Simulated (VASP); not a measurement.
# Cu₂: screened Coulomb integrals of an active space by constrained RPA, by functional

Cu₂, molecule in box, 2 atoms in the cell. PBE0, constrained RPA for the effective Coulomb interaction; PAW potentials Cu_GW (PBE set).

Room added around the molecule (Å): 9; Target states: HOMO and LUMO; Empty bands asked for: 273; Cutoff of the response function (eV): 80.

## Input

INCAR.step1:
```
ENCUT = 420
PREC = Accurate
ISMEAR = -1
SIGMA = 0.02
LASPH = True
EDIFF = 1E-7
GGA = PE
LHFCALC = True
AEXX = 0.25
ALGO = Normal
NELM = 150
LWAVE = True
LCHARG = False
```

INCAR.step2, as INCAR.step1 but for:
```
- NELM = 150
+ NELM = 40
+ NELMIN = 12
+ NBANDS = 284
+ LOPTICS = True
```

INCAR.step3:
```
ENCUT = 420
PREC = Accurate
ISMEAR = -1
SIGMA = 0.02
LASPH = True
GGA = PE
LHFCALC = True
AEXX = 0.25
ALGO = CRPA
NBANDS = 288
ENCUTGW = 80
PRECFOCK = Fast
LOCALIZED_BASIS = BLOCH
LWAVE = False
LCHARG = False
NCRPA_BANDS = 11 12
NTARGET_STATES = 11 12
```

KPOINTS:
```
k-points
0
Gamma
  1 1 1
```

POSCAR:
```
Cu
1.0
    9.0000000000      0.0000000000      0.0000000000
    0.0000000000      9.0000000000      0.0000000000
    0.0000000000      0.0000000000     11.2200000000
Cu
2
Direct
    0.5000000000      0.5000000000      0.4010828900
    0.5000000000      0.5000000000      0.5989171100
```

Commands (each step's output is kept before the next begins):
```
cat potpaw_PBE.64/Cu_GW/POTCAR > POTCAR
cp INCAR.step1 INCAR
mpirun -np 8 vasp_std > vasp.out
cp INCAR.step2 INCAR
mpirun -np 8 vasp_std > vasp.out
cp INCAR.step3 INCAR
mpirun -np 8 vasp_std > vasp.out
```

## Result

- Screened Coulomb integral, mean over all pairs of target states (eV): 6.08
- Bare Coulomb integral, mean over all pairs (eV): 6.80
- Screened exchange between different states, mean (eV): 0.66
- Bare exchange between different states, mean (eV): 0.97

Target levels:

| Band | Energy (eV) | Occupation |
|---|---|---|
| 11 | -5.74 | 1.00 |
| 12 | -1.94 | 0.00 |

Screened density-density integrals (eV):

| Band | 11 | 12 |
|---|---|---|
| 11 | 6.75 | 5.85 |
| 12 | 5.85 | 5.86 |

Screened exchange integrals (eV):

| Band | 11 | 12 |
|---|---|---|
| 11 | 6.75 | 0.66 |
| 12 | 0.66 | 5.86 |

Bare density-density integrals (eV):

| Band | 11 | 12 |
|---|---|---|
| 11 | 8.04 | 6.38 |
| 12 | 6.38 | 6.41 |

VASP 6.6.1 took 94 s on 8 cores (Intel Xeon 6975P-C (Granite Rapids)), a shared host.
